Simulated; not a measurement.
Computed with DFT PBE, scalar-relativistic, plane waves, PAW. All cells share a 420 eV cutoff and Γ-centred k meshes spaced at most about 0.3 Å⁻¹ (about 0.25 or finer for metals, 2π included). No spin polarisation.

Temperature and zero-point effects are left out.

**Question.** Which of these relaxed structures of Sn₃PN is the lowest in energy?
A.

Space group I-4m2 (No. 119). a = 3.589 Å, b = 3.589 Å, c = 17.368 Å, α = 90.00°, β = 90.00°, γ = 90.00°
```json
{"atom": "Sn", "site": "4e", "symmetry": "2mm.", "x": "0.5000", "y": "0.5000", "z": "0.0814"}
{"atom": "Sn", "site": "2c", "symmetry": "-4m2", "x": "0.0000", "y": "0.5000", "z": "0.2500"}
{"atom": "P", "site": "2d", "symmetry": "-4m2", "x": "0.5000", "y": "0.0000", "z": "0.2500"}
{"atom": "N", "site": "2a", "symmetry": "-4m2", "x": "0.0000", "y": "0.0000", "z": "0.0000"}
```

B.

Space group Pm-3m (No. 221). a = 4.793 Å, b = 4.793 Å, c = 4.793 Å, α = 90.00°, β = 90.00°, γ = 90.00°
```json
{"atom": "Sn", "site": "3d", "symmetry": "4/mm.m", "x": "0.5000", "y": "0.0000", "z": "0.0000"}
{"atom": "P", "site": "1b", "symmetry": "m-3m", "x": "0.5000", "y": "0.5000", "z": "0.5000"}
{"atom": "N", "site": "1a", "symmetry": "m-3m", "x": "0.0000", "y": "0.0000", "z": "0.0000"}
```

**Answer.** B. The other, A, lies 218 meV/atom higher. Forms: B antiperovskite type, Pm-3m; A I-4m2. Counting N or P atoms around Sn (for each partner element, those within 1.25 times its shortest distance or 1.15 times the sum of covalent radii, where it is the nearest in units of that sum or under 1.3; the shortest distance is added where it exceeds 1.18 times the sum of covalent radii; a slash parts the counts of unlike sites): B has Sn 2; A has Sn 4/4 from 2.9 Å. Both come from invented guesses. The lowest form computed isn't among them: it has space group Amm2 (No. 38), 21.8 Å³/atom and lies 189 meV/atom below the best shown. Even the lowest of the cells shown lies +0.61 eV/atom against the elements.

Cells relaxed within their symmetry can be saddle points. Some structure types and database cells were kept out of the candidates from the start, so a known form may be missing.
